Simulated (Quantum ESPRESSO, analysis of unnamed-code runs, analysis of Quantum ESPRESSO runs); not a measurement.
# Reproducing a measured local vibrational mode: S on a Se site in ZnSe (Quantum ESPRESSO)

How near does this set-up come to the measured local vibrational mode? Subject: S on a Se site in ZnSe. Set-up: QE: PBE, GBRV 1.5 PBE, 32-site cell, PBE lattice, k: 2x2x2 shifted. The model is a cell of 32 host atoms with 1 Se taken out and 1 S put in. The frequencies come from force constants among the defect atom and its neighbours, with the masses of the isotopes named. Other potentials or another program check that the number doesn't hang on one set of files.

**The experiment.** Threefold local mode of S: 297 cm⁻¹, by Infrared reflectivity with Kramers-Kronig analysis (ZnSe with ~1% S) (“Optical Studies of Lattice Vibration in II-VI Semiconducting Compounds”, 1968, M. Balkanski). The calculation is set beside it at the end.

Program: Quantum ESPRESSO 7.5. Level of theory: Quantum ESPRESSO plane-wave DFT, PBE, GBRV 1.5 PBE potentials; relaxation of all atoms of a defect supercell. Results are calculated unless marked as measured.

## 1. The starting structure

The cell holds 32 atoms: 16 Zn, 15 Se and 1 S. Its edges and angles: a = 9.922 Å, b = 9.922 Å, c = 9.922 Å, α = 109.5°, β = 109.5°, γ = 109.5°. It derives from ZnSe (space group F-43m). Nearest the centre at fractional (0.500, 0.750, 0.500): S28 at 0.00 Å, Zn16 at 2.48 Å, Zn12 at 2.48 Å, Zn7 at 2.48 Å, Zn9 at 2.48 Å, Se21 at 4.05 Å, Se30 at 4.05 Å, Se19 at 4.05 Å.

The host's primitive cell comes from a first run (Quantum ESPRESSO plane-wave DFT, PBE, GBRV 1.5 PBE potentials; relaxation of cell and atoms of a defect-free cell): vectors of 4.051, 4.051 and 4.051 Å. That is 23.50 Å³ an atom, 3.3 % over the diffraction cell's volume. The supercell is built on it.

## 2. Relaxation, charge 0

Every later number rests on the structure around the defect, so the atoms are relaxed at the host's lattice first.

The input, pw.in:

```
&CONTROL
  calculation = 'relax'
  prefix = 'pwscf'
  outdir = './tmp'
  pseudo_dir = './pseudo'
  tprnfor = .true.
  disk_io = 'low'
  nstep = 70
  forc_conv_thr = 0.00039
  etot_conv_thr = 0.0001
/
&SYSTEM
  ibrav = 0
  nat = 32
  ntyp = 3
  ecutwfc = 45
  ecutrho = 360
  nbnd = 212
  occupations = 'smearing'
  smearing = 'fd'
  degauss = 0.00073499
/
&ELECTRONS
  conv_thr = 3d-08
  electron_maxstep = 100
  mixing_beta = 0.5
/
&IONS
  ion_dynamics = 'bfgs'
/
ATOMIC_SPECIES
Zn    65.3800 zn_pbe_v1.uspp.F.UPF
Se    78.9710 se_pbe_v1.uspp.F.UPF
S     32.0600 s_pbe_v1.4.uspp.F.UPF
CELL_PARAMETERS angstrom
  -5.7286780755    5.7286780755   -5.7286780755
   5.7286780755    5.7286780755    5.7286780755
   5.7286780755   -5.7286780755   -5.7286780755
ATOMIC_POSITIONS crystal
Zn     0.0000000000    0.0000000000    0.0000000000
Zn     0.0000000000    0.2500000000    0.7500000000
Zn     0.0000000000    0.5000000000    0.5000000000
Zn     0.0000000000    0.7500000000    0.2500000000
Zn     0.2500000000    0.0000000000    0.7500000000
Zn     0.2500000000    0.2500000000    0.5000000000
Zn     0.2500000000    0.5000000000    0.2500000000
Zn     0.2500000000    0.7500000000    0.0000000000
Zn     0.5000000000    0.0000000000    0.5000000000
Zn     0.5000000000    0.2500000000    0.2500000000
Zn     0.5000000000    0.5000000000    0.0000000000
Zn     0.5000000000    0.7500000000    0.7500000000
Zn     0.7500000000    0.0000000000    0.2500000000
Zn     0.7500000000    0.2500000000    0.0000000000
Zn     0.7500000000    0.5000000000    0.7500000000
Zn     0.7500000000    0.7500000000    0.5000000000
Se     0.0000000000    0.0000000000    0.7500000000
Se     0.0000000000    0.2500000000    0.5000000000
Se     0.0000000000    0.5000000000    0.2500000000
Se     0.0000000000    0.7500000000    0.0000000000
Se     0.2500000000    0.0000000000    0.5000000000
Se     0.2500000000    0.2500000000    0.2500000000
Se     0.2500000000    0.5000000000    0.0000000000
Se     0.2500000000    0.7500000000    0.7500000000
Se     0.5000000000    0.0000000000    0.2500000000
Se     0.5000000000    0.2500000000    0.0000000000
Se     0.5000000000    0.5000000000    0.7500000000
S      0.5000000000    0.7500000000    0.5000000000
Se     0.7500000000    0.0000000000    0.0000000000
Se     0.7500000000    0.2500000000    0.7500000000
Se     0.7500000000    0.5000000000    0.5000000000
Se     0.7500000000    0.7500000000    0.2500000000
K_POINTS automatic
2 2 2 1 1 1
```

Run with:

```console
OMP_NUM_THREADS=1 mpirun -n 4 pw.x -nk 2 -in pw.in > pw.out
```

What it wrote:

```text
This program is part of the open-source Quantum ESPRESSO suite
     for quantum simulation of materials; please cite
         "P. Giannozzi et al., J. Phys.:Condens. Matter 21 395502 (2009);
         "P. Giannozzi et al., J. Phys.:Condens. Matter 29 465901 (2017);
         "P. Giannozzi et al., J. Chem. Phys. 152 154105 (2020);
          URL
     in publications or presentations arising from this work. More details at

     Message from routine setup:
     using ibrav=0 with symmetry is DISCOURAGED, use correct ibrav instead

     K-points division:     npool     =       2
     Subspace diagonalization in iterative solution of the eigenvalue problem:
     a serial algorithm will be used

     --------------------
     sticks:   dense  smooth     PW     G-vecs:    dense   smooth      PW
     Min        4756    2373    633               292956   103417   14432
     Max        4757    2374    634               292957   103418   14435
     Sum        9513    4747   1267               585913   206835   28867

     Using Slab Decomposition

     bravais-lattice index     =            0
     lattice parameter (alat)  =      18.7505  a.u.
     unit-cell volume          =    5074.8107 (a.u.)^3
     number of atoms/cell      =           32
     number of atomic types    =            3
     number of electrons       =       416.00
     number of Kohn-Sham states=          212
     kinetic-energy cutoff     =      45.0000  Ry
     charge density cutoff     =     360.0000  Ry
     scf convergence threshold =      3.0E-08
     mixing beta               =       0.5000
     number of iterations used =            8  plain     mixing
     energy convergence thresh.=      1.0E-04
     force convergence thresh. =      3.9E-04
     Exchange-correlation=  SLA  PW   PBX  PBC
                           (   1   4   3   4   0   0   0)
     nstep                     =           70

     celldm(1)=  18.750546  celldm(2)=   0.000000  celldm(3)=   0.000000
     celldm(4)=   0.000000  celldm(5)=   0.000000  celldm(6)=   0.000000

     crystal axes: (cart. coord. in units of alat)
               a(1) = (  -0.577350   0.577350  -0.577350 )
               a(2) = (   0.577350   0.577350   0.577350 )
               a(3) = (   0.577350  -0.577350  -0.577350 )

     reciprocal axes: (cart. coord. in units 2 pi/alat)
               b(1) = (  0.000000  0.866025 -0.866025 )
               b(2) = (  0.866025  0.866025 -0.000000 )
               b(3) = (  0.866025  0.000000 -0.866025 )

     PseudoPot. # 1 for Zn read from file:
     zn_pbe_v1.uspp.F.UPF
     Pseudo is Ultrasoft, Zval = 20.0
     Generated by new atomic code, or converted to UPF format
     Using radial grid of  943 points,  6 beta functions with:
                l(1) =   0
                l(2) =   0
                l(3) =   1
                l(4) =   1
                l(5) =   2
                l(6) =   2
     Q(r) pseudized with  8 coefficients,  rinner =    1.100   1.100   1.100
                                                       1.100   1.100

     PseudoPot. # 2 for Se read from file:
     se_pbe_v1.uspp.F.UPF
     Pseudo is Ultrasoft + core correction, Zval =  6.0
     Generated by new atomic code, or converted to UPF format
     Using radial grid of  877 points,  6 beta functions with:
                l(1) =   0
                l(2) =   0
                l(3) =   1
                l(4) =   1
                l(5) =   2
                l(6) =   2
     Q(r) pseudized with  8 coefficients,  rinner =    1.300   1.300   1.300
                                                       1.300   1.300

     PseudoPot. # 3 for S  read from file:
     s_pbe_v1.4.uspp.F.UPF
     Pseudo is Ultrasoft + core correction, Zval =  6.0
     Generated by new atomic code, or converted to UPF format
     Using radial grid of  907 points,  6 beta functions with:
                l(1) =   0
                l(2) =   0
                l(3) =   1
                l(4) =   1
                l(5) =   2
                l(6) =   2
     Q(r) pseudized with  8 coefficients,  rinner =    1.300   1.300   1.300
                                                       1.300   1.300

     atomic species   valence    mass     pseudopotential
     Zn               20.00    65.38000     Zn( 1.00)
     Se                6.00    78.97100     Se( 1.00)
     S                 6.00    32.06000     S ( 1.00)

     24 Sym. Ops. (no inversion) found (22 have fractional translation)

   Cartesian axes

     site n.     atom                  positions (alat units)
         1        Zn     tau(   1) = (   0.0000000   0.0000000   0.0000000  )
         2        Zn     tau(   2) = (   0.5773503  -0.2886751  -0.2886751  )
         3        Zn     tau(   3) = (   0.5773503   0.0000000   0.0000000  )
         4        Zn     tau(   4) = (   0.5773503   0.2886751   0.2886751  )
         5        Zn     tau(   5) = (   0.2886751  -0.2886751  -0.5773503  )
         6        Zn     tau(   6) = (   0.2886751   0.0000000  -0.2886751  )
         7        Zn     tau(   7) = (   0.2886751   0.2886751   0.0000000  )
         8        Zn     tau(   8) = (   0.2886751   0.5773503   0.2886751  )
         9        Zn     tau(   9) = (   0.0000000   0.0000000  -0.5773503  )
        10        Zn     tau(  10) = (   0.0000000   0.2886751  -0.2886751  )
        11        Zn     tau(  11) = (   0.0000000   0.5773503   0.0000000  )
        12        Zn     tau(  12) = (   0.5773503   0.2886751  -0.2886751  )
        13        Zn     tau(  13) = (  -0.2886751   0.2886751  -0.5773503  )
        14        Zn     tau(  14) = (  -0.2886751   0.5773503  -0.2886751  )
        15        Zn     tau(  15) = (   0.2886751   0.2886751  -0.5773503  )
        16        Zn     tau(  16) = (   0.2886751   0.5773503  -0.2886751  )
        17        Se     tau(  17) = (   0.4330127  -0.4330127  -0.4330127  )
        18        Se     tau(  18) = (   0.4330127  -0.1443376  -0.1443376  )
        19        Se     tau(  19) = (   0.4330127   0.1443376   0.1443376  )
        20        Se     tau(  20) = (   0.4330127   0.4330127   0.4330127  )
        21        Se     tau(  21) = (   0.1443376  -0.1443376  -0.4330127  )
        22        Se     tau(  22) = (   0.1443376   0.1443376  -0.1443376  )
        23        Se     tau(  23) = (   0.1443376   0.4330127   0.1443376  )
        24        Se     tau(  24) = (   0.7216878   0.1443376  -0.1443376  )
        25        Se     tau(  25) = (  -0.1443376   0.1443376  -0.4330127  )
        26        Se     tau(  26) = (  -0.1443376   0.4330127  -0.1443376  )
[...]
atom    9 type  1   force =     0.00039908    0.00039908    0.00039908
     atom   10 type  1   force =     0.00006955   -0.00052561   -0.00052561
     atom   11 type  1   force =     0.00006955    0.00052561    0.00052561
     atom   12 type  1   force =     0.00039908   -0.00039908   -0.00039908
     atom   13 type  1   force =    -0.00052561   -0.00006955    0.00052561
     atom   14 type  1   force =    -0.00006955    0.00052561   -0.00052561
     atom   15 type  1   force =    -0.00052561   -0.00052561    0.00006955
     atom   16 type  1   force =    -0.00039908    0.00039908   -0.00039908
[...]
Total force =     0.004421     Total SCF correction =     0.000034
     Energy error            =      8.3E-05 Ry
     Gradient error          =      6.2E-04 Ry/Bohr

     number of scf cycles    =   9
     number of bfgs steps    =   8

     energy             old  =   -8064.6676413634 Ry
     energy             new  =   -8064.6677242800 Ry

     CASE: energy            _new < energy            _old

     new trust radius        =       0.0059458794 bohr
     new conv_thr            =       0.0000000003 Ry

ATOMIC_POSITIONS (crystal)
Zn               0.0001622229        0.0009157793        0.0001622229
Zn               0.0001622229        0.2501622229        0.7509157793
Zn              -0.0001622229        0.5007535564        0.5000000000
Zn              -0.0001622229        0.7500000000        0.2507535564
Zn               0.2490842207       -0.0007535564        0.7492464436
Zn               0.2507535564        0.2498377771        0.5000000000
Zn               0.2591385889        0.5091385889        0.2591385889
Zn               0.2507535564        0.7500000000       -0.0001622229
Zn               0.5000000000       -0.0091385889        0.5000000000
Zn               0.5000000000        0.2498377771        0.2507535564
Zn               0.5000000000        0.5007535564       -0.0001622229
Zn               0.5000000000        0.7500000000        0.7408614111
Zn               0.7492464436       -0.0007535564        0.2490842207
Zn               0.7509157793        0.2501622229        0.0001622229
Zn               0.7492464436        0.4990842207        0.7492464436
Zn               0.7408614111        0.7500000000        0.5000000000
[...]
NEW-OLD atomic charge density approx. for the potential

     Self-consistent Calculation

     iteration #  1     ecut=    45.00 Ry     beta= 0.50
     Davidson diagonalization with overlap
     ethr =  1.00E-06,  avg # of iterations =  4.0

     Threshold (ethr) on eigenvalues was too large:
     Diagonalizing with lowered threshold

     Davidson diagonalization with overlap
     ethr =  2.59E-09,  avg # of iterations =  7.0

     total energy              =   -8064.66777853 Ry
     estimated scf accuracy    <       0.00001734 Ry

     iteration #  2     ecut=    45.00 Ry     beta= 0.50
     Davidson diagonalization with overlap
     ethr =  4.17E-09,  avg # of iterations =  3.0

     total energy              =   -8064.66778232 Ry
     estimated scf accuracy    <       0.00000499 Ry

     iteration #  3     ecut=    45.00 Ry     beta= 0.50
     Davidson diagonalization with overlap
     ethr =  1.20E-09,  avg # of iterations =  3.0

     total energy              =   -8064.66778339 Ry
     estimated scf accuracy    <       0.00000062 Ry

     iteration #  4     ecut=    45.00 Ry     beta= 0.50
     Davidson diagonalization with overlap
     ethr =  1.48E-10,  avg # of iterations =  3.5

     total energy              =   -8064.66778349 Ry
     estimated scf accuracy    <       0.00000010 Ry

     iteration #  5     ecut=    45.00 Ry     beta= 0.50
     Davidson diagonalization with overlap
     ethr =  2.29E-11,  avg # of iterations =  5.0

     total energy              =   -8064.66778350 Ry
     estimated scf accuracy    <          8.1E-09 Ry

     iteration #  6     ecut=    45.00 Ry     beta= 0.50
     Davidson diagonalization with overlap
     ethr =  1.94E-12,  avg # of iterations =  6.5

     total energy              =   -8064.66778351 Ry
     estimated scf accuracy    <          1.0E-09 Ry

     iteration #  7     ecut=    45.00 Ry     beta= 0.50
     Davidson diagonalization with overlap
     ethr =  2.47E-13,  avg # of iterations =  3.5

     End of self-consistent calculation

          k = 0.4330 0.4330-0.4330 ( 25876 PWs)   bands (ev):

  -119.2960-119.2960-119.2960-119.2960-119.2589-119.2589-119.2589-119.2589
  -119.2589-119.2589-119.2589-119.2589-119.2589-119.2589-119.2589-119.2589
[...]
8.4760   8.5341   8.5341   8.5341

          k = 0.0000 0.4330 0.0000 ( 25871 PWs)   bands (ev):

  -119.2960-119.2960-119.2960-119.2960-119.2590-119.2590-119.2589-119.2589
  -119.2589-119.2589-119.2589-119.2589-119.2589-119.2589-119.2589-119.2589
[...]
-0.1781  -0.1752  -0.1692  -0.1692  -0.1601  -0.1597  -0.1372  -0.1372
    -0.1346  -0.1295  -0.0136  -0.0136  -0.0126  -0.0103   0.0168   0.0205
     1.2631   1.2631   1.2693   1.3225   1.3225   1.3334   1.4217   1.4505
     1.4505   1.4634   1.8375   2.5394   2.5628   2.5628   2.5760   3.0166
     3.0166   3.0245   3.0749   3.5106   3.5106   3.5300   3.5881   4.0055
     4.0055   4.1167   4.1656   4.1656   4.2366   4.2478   4.2478   4.2520
     4.2729   4.2744   4.3026   4.3026   4.3305   4.5524   4.9331   4.9515
     4.9515   5.0022   5.0389   5.0389   5.0516   5.0766   5.4656   5.4656
     8.4161   9.0896   9.1631   9.1641

     the Fermi energy is     7.2538 ev

!    total energy              =   -8064.66778351 Ry
     estimated scf accuracy    <          8.9E-11 Ry
     smearing contrib. (-TS)   =       0.00000000 Ry
     internal energy E=F+TS    =   -8064.66778351 Ry

     The total energy is F=E-TS. E is the sum of the following terms:
     one-electron contribution =   -7585.56933304 Ry
     hartree contribution      =    3887.84928312 Ry
     xc contribution           =   -1129.42875778 Ry
     ewald contribution        =   -3237.51897581 Ry

     convergence has been achieved in   7 iterations

     Forces acting on atoms (cartesian axes, Ry/au):

[...]
atom   25 type  2   force =    -0.00002390   -0.00002233   -0.00002233
     atom   26 type  2   force =     0.00000000    0.00000000   -0.00000000
     atom   27 type  2   force =    -0.00002390    0.00002233    0.00002233
     atom   28 type  3   force =    -0.00000000   -0.00000000    0.00000000
     atom   29 type  2   force =    -0.00002233    0.00002390    0.00002233
     atom   30 type  2   force =    -0.00002233   -0.00002233   -0.00002390
     atom   31 type  2   force =     0.00002233   -0.00002390    0.00002233
     atom   32 type  2   force =     0.00002233   -0.00002233    0.00002390

     Total force =     0.001426     Total SCF correction =     0.000041
     Energy error            =      5.9E-05 Ry
     Gradient error          =      2.8E-04 Ry/Bohr

     bfgs converged in  10 scf cycles and   9 bfgs steps
     (criteria: energy <  1.0E-04 Ry, force <  3.9E-04 Ry/Bohr)

     End of BFGS Geometry Optimization

     Final energy             =   -8064.6677835084 Ry

     File ./tmp/pwscf.bfgs deleted, as requested
Begin final coordinates

ATOMIC_POSITIONS (crystal)
[...]
Se               0.5000000000       -0.0008939024        0.2516045408
Se               0.5000000000        0.2500000000        0.0000000000
Se               0.5000000000        0.5016045408        0.7491060976
S                0.5000000000        0.7500000000        0.5000000000
Se               0.7483954592       -0.0016045408       -0.0024984432
Se               0.7483954592        0.2475015568        0.7483954592
Se               0.7491060976        0.5016045408        0.5000000000
Se               0.7491060976        0.7500000000        0.2516045408
End final coordinates

=------------------------------------------------------------------------------=
   JOB DONE.
=------------------------------------------------------------------------------=
```

Run time: 26 min. Hardware: 4 MPI ranks of Arm Neoverse V2, shared host; peak memory 3.3 GiB.

Step by step:

```csv
step,energy less that of the first step (eV)
0,0.0000
1,-0.0200
2,-0.0394
3,-0.0634
4,-0.0872
5,-0.0960
6,-0.0972
7,-0.0982
8,-0.0994
9,-0.1002
```

The atoms that moved most (Å):

```csv
atom,dx,dy,dz,length
Zn9,-0.052,-0.052,-0.052,0.091
Zn7,0.052,0.052,-0.052,0.091
Zn12,-0.052,0.052,0.052,0.091
Zn16,0.052,-0.052,0.052,0.091
Se22,0.014,0.014,0.004,0.021
Se31,0.014,0.004,0.014,0.021
Se27,0.004,0.014,0.014,0.021
Se29,-0.014,-0.004,0.014,0.021
```

Final coordinates:

```
CELL_PARAMETERS angstrom
-5.72868 5.72868 -5.72868
5.72868 5.72868 5.72868
5.72868 -5.72868 -5.72868
ATOMIC_POSITIONS crystal
Zn 0.00016 0.00092 0.00016
Zn 0.00016 0.25016 0.75092
Zn 0.99984 0.50075 0.50000
Zn 0.99984 0.75000 0.25075
Zn 0.24908 0.99925 0.74925
Zn 0.25075 0.24984 0.50000
Zn 0.25914 0.50914 0.25914
Zn 0.25075 0.75000 0.99984
Zn 0.50000 0.99086 0.50000
Zn 0.50000 0.24984 0.25075
Zn 0.50000 0.50075 0.99984
Zn 0.50000 0.75000 0.74086
Zn 0.74925 0.99925 0.24908
Zn 0.75092 0.25016 0.00016
Zn 0.74925 0.49908 0.74925
Zn 0.74086 0.75000 0.50000
Se 0.99750 0.99840 0.74840
Se 0.00000 0.25000 0.50000
Se 0.00250 0.50089 0.25089
Se 0.00000 0.75000 0.00000
Se 0.25160 0.99911 0.50000
Se 0.25089 0.25250 0.25089
Se 0.25089 0.50089 0.00250
Se 0.25160 0.75000 0.74911
Se 0.50000 0.99911 0.25160
Se 0.50000 0.25000 0.00000
Se 0.50000 0.50160 0.74911
S 0.50000 0.75000 0.50000
Se 0.74840 0.99840 0.99750
Se 0.74840 0.24750 0.74840
Se 0.74911 0.50160 0.50000
Se 0.74911 0.75000 0.25160
```

Neighbours of S28 at the end:

```csv
atom,distance (Å)
Zn7,2.390
Zn16,2.390
Zn12,2.390
Zn9,2.390
Se24,4.031
Se30,4.031
Se32,4.031
Se21,4.031
Se25,4.031
Se27,4.031
Se29,4.031
Se17,4.031
Se23,4.031
Se31,4.031
Se19,4.031
Se22,4.031
```

From the first step to the last the energy fell by 0.100 eV, and the largest move was 0.09 Å (Zn9 and 3 other atoms alike).

(Part 1 of 2 ends here.)

[Logs are printed without paths, hosts, clocks, repeated set-up lines and the standing remarks that a program may print on its own settings, such as how far it seeks lower states.]

[Hosts, paths, dates, database ids (printed as entryN), source tags and the programs' standing remarks are cut or masked in the printed files.]

[For some hosts the program warned that the k-mesh of the response run may be too coarse for force constants and the static dielectric constant; such warnings are not shown here.]
